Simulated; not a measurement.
# What a trial cell of Cd3Os relaxes into

All numbers below come from an electronic-structure code, DFT PBE, scalar-relativistic, plane waves, PAW.

Cd3Os was placed on the BiF3 (D0_3) structure type (Fm-3m, No. 225), with Os in place of Bi, Cd in place of F, at a guessed volume.

Input of the last, converged step (default PAW datasets):

```yaml
crystal:
  lattice:
    - [0.0, 3.3426453136, 3.3426453136]
    - [3.3426453136, 0.0, 3.3426453136]
    - [3.3426453136, 3.3426453136, 0.0]
  atoms:
    - { symbol: Cd, position: [0.5, 0.5, 0.5] }
    - { symbol: Cd, position: [0.25, 0.25, 0.25] }
    - { symbol: Cd, position: [0.75, 0.75, 0.75] }
    - { symbol: Os, position: [0.0, 0.0, 0.0] }
basis:
  ecutwfc: 420
kpoints:
  mp_grid: { grid: [12, 12, 12] }
hamiltonian:
  xc: pbe
scf:
  occupations: { method: gaussian, width: 0.1 }
output:
  forces: true
  stress: true
  eigenvalues: true
relax:
  adjacent_minimum: "off"
  f_tol: 0.01
  max_steps: 80
  cell: { stress_tol: 0.05 }
```

Launched as:

```bash
dft run input.yaml --threads 1 --pin off --max-ram 2560MiB --backend cpu --events-out ev --progress --plain --runs-dir out
```

The run took 68 s on 1 thread of Intel(R) Xeon(R) Platinum 8259CL CPU @ 2.50GHz (Skylake/Cascade Lake), on a shared host, peak memory 0.54 GiB.

End of the output:

```
SCF converged after 8 iterations
Free energy (F): -36145.731669 eV
Harris-Foulkes:  -36145.731669 eV  (|F-HF|=0.00e0)
Internal energy: -36145.724316 eV  (E = F + TS)
E sigma→0 (E₀):  -36145.727993 eV
Entropy (-TS):   -0.007353 eV (-1.838 meV/atom)
Fermi energy:    17.208447 eV
--- Per-component energies (eV) ---
  E_band       = -1190.200896
  E_kinetic    = 2080.300989
  E_local      = -9212.141715  (includes V_loc(G=0)·N_el)
  E_nonlocal   = 94.717806
  E_hartree    = 4310.420339
  E_xc         = -798.266605
  E_vxc        = -950.827558  (∫ρ·V_xc dr)
  E_paw        = -21257.483350  (= ΣΔE_a)
  E_vpaw       = -1823.091065  (= ΣTr[D̂ρ^β])
  E_aug_tail   = -0.000031  (compensation charges beyond the density's cutoff)
  E_ewald      = -11363.271749
  E_smearing   = -0.007353  (= −TS)
  E_closure    = 0.000000  (closes the sum)
  Σ components = -36145.731669   (vs F -36145.731669, Δ=0.00e0)
--- Forces (eV/Å), atoms counted from 1 ---
  atom   1  Cd     0.00000000     0.00000000     0.00000000
  atom   2  Cd     0.00000000     0.00000000     0.00000000
  atom   3  Cd     0.00000000     0.00000000     0.00000000
  atom   4  Os     0.00000000     0.00000000     0.00000000
  max |Σ_I F_I| component: 2.31e-17 eV/Å
--- Stress (GPa, compression-positive) ---
       -0.000520       0.000000       0.000000
        0.000000      -0.000520       0.000000
        0.000000       0.000000      -0.000520
  P = ⅓ Tr σ = -0.0005 GPa (-0.005 kbar)
--- Relaxed structure (3 steps of the walk, 2 accepted, 1 SCFs on fresh bases) ---
  F+E_penalty+E_count = -36145.73166940 eV   max|allowed force component| = 6.823e-17 eV/Å   (the final SCF, on the basis selected at the relaxed cell)
  cell:  # Å, volume = 74.7635 Å³
    - [0.000000, 3.343643, 3.343643]
    - [3.343643, 0.000000, 3.343643]
    - [3.343643, 3.343643, 0.000000]
  atoms:
    - { symbol: Cd, position: [0.5, 0.5, 0.5] }
    - { symbol: Cd, position: [0.25, 0.25, 0.25] }
    - { symbol: Cd, position: [0.750000, 0.750000, 0.750000] }
    - { symbol: Os, position: [0.000000, 0.000000, 0.000000] }
```

Absolute energies hang on the potentials; compare differences alone.

The result has space group Fm-3m (No. 225). Cd on Wyckoff site b (1 atom of the primitive cell) is coordinated by 8 Cd at 2.90 Å and 6 Os at 3.34 Å; Cd on Wyckoff site c (2 atoms of the primitive cell) has 4 Cd at 2.90 Å, 4 Os at 2.90 Å and 6 Cd at 3.34 Å; Os is coordinated by 8 Cd at 2.90 Å and 6 Cd at 3.34 Å.

Against the elements it lies at 0.54 eV/atom. Formation energies are uncorrected and refer to the elements' standard structures at the same level.

For metals, differences of a few meV/atom aren't resolved. Spin–orbit coupling is left out.

Symmetry constrained the relaxation, so the result can be a saddle point.